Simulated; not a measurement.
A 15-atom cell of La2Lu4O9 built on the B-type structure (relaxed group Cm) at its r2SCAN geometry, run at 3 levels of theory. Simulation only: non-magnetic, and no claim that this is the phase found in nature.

The PBE+SOC input:
```yaml
crystal:
  lattice:
    - [7.055837998, -1.7556645634, -0.0137141801]
    - [7.055837998, 1.7556645634, -0.0137141801]
    - [-1.5532628566, 0.0, 8.5430155353]
  atoms:
    - { symbol: La, position: [0.3643553684, 0.3643553684, 0.5123066812] }
    - { symbol: Lu, position: [0.6310485017, 0.6310485017, 0.4977459442] }
    - { symbol: La, position: [0.9614526846, 0.9614526846, 0.1844397371] }
    - { symbol: Lu, position: [0.2967207401, 0.2967207401, 0.8580594917] }
    - { symbol: Lu, position: [0.6900742987, 0.6900742987, 0.1362757812] }
    - { symbol: Lu, position: [0.0291890015, 0.0291890015, 0.8208953183] }
    - { symbol: O, position: [0.8709475875, 0.8709475875, 0.7242006148] }
    - { symbol: O, position: [0.1682442187, 0.1682442187, 0.9732779028] }
    - { symbol: O, position: [0.2025858131, 0.2025858131, 0.6241222688] }
    - { symbol: O, position: [0.5371902636, 0.5371902636, 0.6735839446] }
    - { symbol: O, position: [0.4875987639, 0.4875987639, 0.3615242835] }
    - { symbol: O, position: [0.4982044376, 0.4982044376, -0.0057498535] }
    - { symbol: O, position: [0.8129263364, 0.8129263364, 0.0094732606] }
    - { symbol: O, position: [0.8110717725, 0.8110717725, 0.3374311895] }
    - { symbol: O, position: [0.1383902216, 0.1383902216, 0.2924134352] }
kpoints:
  mp_grid: { grid: [8, 8, 4] }
  band_path:
    path:
      - [0.0, 0.0, 0.0]
      - [-0.2660013754, 0.2660013754, 0.0]
      - [0.2660013754, 0.7339986246, 0.0]
      - [0.5, 0.5, 0.0]
      - [0.5, 0.5, -0.5]
      - [0.2612997055, 0.7387002945, -0.5]
      - [-0.2612997055, 0.2612997055, -0.5]
      - [0.0, 0.0, -0.5]
      - [0.0, 0.5, -0.5]
      - [0.114583, 0.114583, 0.114583]
    npoints: 1
hamiltonian:
  xc: pbe
scf:
  occupations: { method: fixed }
  n_extra_bands: 14
magnetization:
  noncollinear: true
  spin_orbit: true
output:
  forces: true
  stress: true
  eigenvalues: true
```

Main results, then, where recorded, the levels near the gap in eV from the Fermi energy (columns number the bands from 0), one row a point of the path (Γ, C, C₂, Y₂, M₂, D, D₂, A, L₂, (0.115, 0.115, 0.115)):
```
Crystal: 15 atoms, lattice volume = 211.582 Å³
Symmetry: 2 space group operations + 2 with time reversal
Magnetic group: BNS 8.33 (UNI 40)
```
```
Basis set: ecut = 420 eV, 4131 PW (Γ), FFT grids on a1−a2, a2, a3
k-points: 78 of 256 (time reversal used)
SCF 1 converged in 15 iterations: F = -76644.659715 eV  dr2 = 3.32e-8
Free energy (F): -76644.659715 eV
Fermi energy:    11.807238 eV
--- Forces (eV/Å), atoms counted from 1 ---
  atom   1  La      0.00884      0.00000    -0.02144
  atom   2  Lu      0.04981      0.00000    -0.01965
  atom   3  La      0.03490      0.00000      0.01044
  atom   4  Lu      0.02573      0.00000    -0.01991
  atom   5  Lu    -0.05270      0.00000      0.04625
  atom   6  Lu    -0.01071      0.00000    -0.02793
  atom   7  O     -0.02077      0.00000    -0.10944
  atom   8  O       0.01094      0.00000    -0.00639
  atom   9  O       0.03765      0.00000      0.00485
  atom  10  O     -0.03186      0.00000    -0.03326
  atom  11  O     -0.10603      0.00000    -0.06861
  atom  12  O     -0.05969      0.00000      0.10165
  atom  13  O       0.08330      0.00000      0.07311
  atom  14  O       0.07437      0.00000      0.08429
  atom  15  O     -0.04374      0.00000    -0.01402
--- Stress (GPa, compression-positive) ---
        2.873584       0.000000      -0.026367
        0.000000       3.000274       0.000000
       -0.026367       0.000000       2.878746
  P = ⅓ Tr σ = 2.9175 GPa (29.175 kbar)
```

The PBE+SOC gap is indirect, 3.48 eV (k = (0.115, 0.115, 0.115) to Y₂), below the direct gap of 3.59 eV at Y₂.

r2SCAN. Against the first input these blocks differ (the band path and keys that only write files left aside):
```yaml
hamiltonian:
  xc: r2scan
scf:
  occupations: { method: fixed }
  n_extra_bands: 7
```
(magnetization left out)

```
Basis set: ecut = 500 eV, 5391 PW (Γ), FFT grids on a1−a2, a2, a3
k-points: 78 of 256 (time reversal used)
SCF 1 converged in 11 iterations: F = -76653.828922 eV  dr2 = 1.75e-8
Free energy (F): -76653.828922 eV
Fermi energy:    11.430879 eV
--- Forces (eV/Å), atoms counted from 1 ---
  atom   1  La      0.00028      0.00000    -0.00095
  atom   2  Lu      0.00033      0.00000      0.00084
  atom   3  La      0.00004      0.00000      0.00252
  atom   4  Lu    -0.00039      0.00000    -0.00250
  atom   5  Lu    -0.00034      0.00000      0.00080
  atom   6  Lu      0.00093      0.00000    -0.00205
  atom   7  O     -0.00033      0.00000      0.00097
  atom   8  O     -0.00010      0.00000      0.00030
  atom   9  O       0.00008      0.00000      0.00078
  atom  10  O     -0.00014      0.00000      0.00039
  atom  11  O     -0.00035      0.00000    -0.00104
  atom  12  O       0.00033      0.00000      0.00049
  atom  13  O     -0.00059      0.00000      0.00035
  atom  14  O       0.00023      0.00000    -0.00008
  atom  15  O       0.00002      0.00000    -0.00077
--- Stress (GPa, compression-positive) ---
        0.007917       0.000000       0.000806
        0.000000       0.004674       0.000000
        0.000806       0.000000       0.009902
  P = ⅓ Tr σ = 0.0075 GPa (0.075 kbar)
```
```tsv
band_83	band_84	band_85	band_86	band_87	band_88	band_89	band_90
-0.485	-0.346	-0.125	-0.083	-0.003	4.238	4.605	4.937
-0.564	-0.456	-0.399	-0.326	-0.004	4.840	5.167	5.569
-0.564	-0.456	-0.399	-0.326	-0.004	4.840	5.167	5.569
-0.549	-0.500	-0.401	-0.224	-0.092	3.985	4.807	5.226
-0.681	-0.466	-0.344	-0.217	-0.071	4.325	4.607	5.263
-0.450	-0.406	-0.390	-0.297	-0.052	4.835	5.176	5.583
-0.450	-0.406	-0.390	-0.297	-0.052	4.835	5.176	5.583
-0.529	-0.368	-0.357	-0.104	-0.038	4.527	4.620	5.080
-0.550	-0.457	-0.363	-0.327	-0.048	4.820	5.197	5.561
-0.502	-0.387	-0.197	-0.156	0.008	4.232	4.683	4.993
```

With r2SCAN the valence top lies at k = (0.115, 0.115, 0.115) and the conduction bottom at Y₂, 3.98 eV higher; the smallest vertical gap, at Y₂, is 4.08 eV. The mean stress is close to zero (0.01 GPa).

Problem. Another run on the same cell gave
```
Basis set: ecut = 420 eV, 4131 PW (Γ), FFT grids on a1−a2, a2, a3
k-points: 14 of 32 (time reversal used)
SCF 1 stopped early in 3 iterations: F = -76565.499755 eV  dr2 = 1.03e-3
SCF 2 stopped early in 8 iterations: F = -76562.540442 eV  dr2 = 1.57e-5
hybrid outer 1: dexx = +1.589e-1 eV, tail = 2.24e-3 eV
SCF 3 converged in 7 iterations: F = -76562.533741 eV  dr2 = 4.72e-9
hybrid outer 2: dexx = +1.296e-5 eV, tail = 9.89e-7 eV, Δε = 1.03e-2 eV, ΔF = 6.62e-3 eV/Å
SCF 4 converged in 3 iterations: F = -76562.533738 eV  dr2 = 1.38e-9
hybrid outer 3: dexx = +1.709e-8 eV, tail = 4.38e-9 eV, Δε = 1.31e-4 eV, ΔF = 1.42e-4 eV/Å
Free energy (F): -76562.533738 eV
Fermi energy:    10.264475 eV
--- Forces (eV/Å), atoms counted from 1 ---
  atom   1  La      0.05631      0.00000    -0.08016
  atom   2  Lu      0.02659      0.00000    -0.00322
  atom   3  La    -0.01256      0.00000      0.07889
  atom   4  Lu      0.01185      0.00000      0.00148
  atom   5  Lu    -0.01803      0.00000    -0.01313
  atom   6  Lu    -0.01010      0.00000      0.02383
  atom   7  O       0.00457      0.00000    -0.15500
  atom   8  O       0.00609      0.00000      0.00726
  atom   9  O       0.07433      0.00000    -0.04224
  atom  10  O     -0.09041      0.00000    -0.06088
  atom  11  O     -0.13254      0.00000    -0.14173
  atom  12  O     -0.05728      0.00000      0.13018
  atom  13  O       0.11842      0.00000      0.10067
  atom  14  O       0.11299      0.00000      0.18722
  atom  15  O     -0.09020      0.00000    -0.03319
--- Stress (GPa, compression-positive) ---
        0.543595       0.000000      -0.012530
        0.000000       0.620739       0.000000
       -0.012530       0.000000       0.433024
  P = ⅓ Tr σ = 0.5325 GPa (5.325 kbar)
```
```tsv
band_83	band_84	band_85	band_86	band_87	band_88	band_89	band_90
-0.527	-0.421	-0.143	-0.112	-0.033	6.092	6.451	6.902
-0.632	-0.523	-0.477	-0.347	-0.003	6.756	7.124	7.763
-0.632	-0.523	-0.477	-0.347	-0.003	6.756	7.124	7.763
-0.692	-0.604	-0.483	-0.316	-0.119	5.833	6.688	7.459
-0.719	-0.594	-0.433	-0.228	-0.181	6.213	6.503	7.474
-0.539	-0.438	-0.400	-0.367	-0.035	6.740	7.113	7.763
-0.539	-0.438	-0.400	-0.367	-0.035	6.740	7.113	7.763
-0.641	-0.457	-0.429	-0.170	-0.013	6.426	6.536	7.201
-0.617	-0.545	-0.373	-0.360	-0.039	6.718	7.129	7.785
-0.578	-0.452	-0.236	-0.193	-0.013	6.101	6.545	6.962
```
Which level of theory gave it?

Solution. It is PBE0, judged by the exchange loop and the size of the gap (a near hybrid could fit too), on 4×4×2; the blocks that differ from the first input, but for the band path:
```yaml
kpoints:
  mp_grid: { grid: [4, 4, 2] }
hamiltonian:
  xc: pbe0
scf:
  occupations: { method: fixed }
  n_extra_bands: 7
```
(magnetization left out)
PBE0 gives an indirect gap of 5.83 eV, from Γ–C (0.94 of the way from Γ) to Y₂; the least direct gap is 5.95 eV at Y₂. With the atoms held, the mean pressure is +0.5 GPa (compression positive). The stress of a hybrid is loosely converged here.

The hybrids run on coarser meshes, which limits their stresses and small splittings of levels.

Totals of different functionals, or with and without spin-orbit coupling, can't be compared.

Only the levels marked +SOC include spin-orbit coupling.

Cost: 6 timed runs behind this (inputs of 15 atoms) took 25 s to 3 min of wall time each (median 51 s), on one NVIDIA H100 GPU, with 2 threads of AMD EPYC 7R13 (Zen 3). Of these: r2SCAN single point, 25 s; PBE band structure, 27 s; r2SCAN relaxation, 72 s; PBE relaxation, 2 min; PBE0 single point, 3 min. The times give a sense of scale, and aren't a controlled comparison. The hosts were shared, so the times are rough. The program was a development build.
